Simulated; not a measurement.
CsI (CsCl type), relaxed with r2SCAN in a PAW code. It is cubic, Pm-3m (No. 221); a = 4.608 Å in the conventional setting, 48.93 Å³ an atom. Cs has 8 I at 3.99 Å; I has 8 Cs at 3.99 Å.

The axes x, y and z are those of this cell:
```xyz
2
Lattice="4.6081 0.0000 0.0000 0.0000 4.6081 0.0000 0.0000 0.0000 4.6081" Properties=species:S:1:pos:R:3 pbc="T T T"
Cs    0.0000    0.0000    0.0000
I     2.3041    2.3041    2.3041
```

Unstrained: With PBE the valence top lies at M and the conduction bottom at Γ, 3.802 eV higher; the smallest vertical gap, at Γ, is 3.891 eV. r2SCAN gives an indirect gap of 4.517 eV, from M to Γ; the least direct gap is 4.607 eV at Γ. HSE06 gives an indirect gap of 4.794 eV, from M to Γ; the least direct gap is 4.891 eV at Γ. Meshes: PBE 6×6×6, r2SCAN 6×6×6, HSE06 4×4×4. Strains are changes of length per length. After each strain the atoms were relaxed again with r2SCAN within the symmetry that the strain leaves, so tilts or polar shifts that break it weren't tested; points keep the names that they have in the unstrained zone. The values are computed, spin-unpolarised, and not measurements.

**Question.** Apply epitaxial -5.57 % in the plane normal to [111], free normal strain +9.37 %. How far does the gap move, against the unstrained cell?

**Answer.** PBE: the gap goes from 3.802 to 3.903 eV (+0.101 eV). r2SCAN: the gap goes from 4.517 to 4.607 eV (+0.090 eV). The r2SCAN energy rises by 23.2 meV an atom.

No spin-orbit coupling is included; it can move band edges with weight on the heavy atoms by tenths of an eV.

The meshes of the hybrids are coarse, so their gaps aren't converged to the digits shown.

Wall times with 2 atoms in the input: PBE band structure, 2 s on 2 threads; PBE relaxation, 4.2 s on 2 threads; PBE single point, 7.2 s on 4 threads; r2SCAN single point (2 runs), 3.3 to 12 s each on 2 to 4 threads; r2SCAN relaxation, 9.3 s on 2 threads; HSE06 single point, 34 s on 2 threads. The processor wasn't recorded. The times give a sense of scale, and aren't a controlled comparison. The program was a development build.
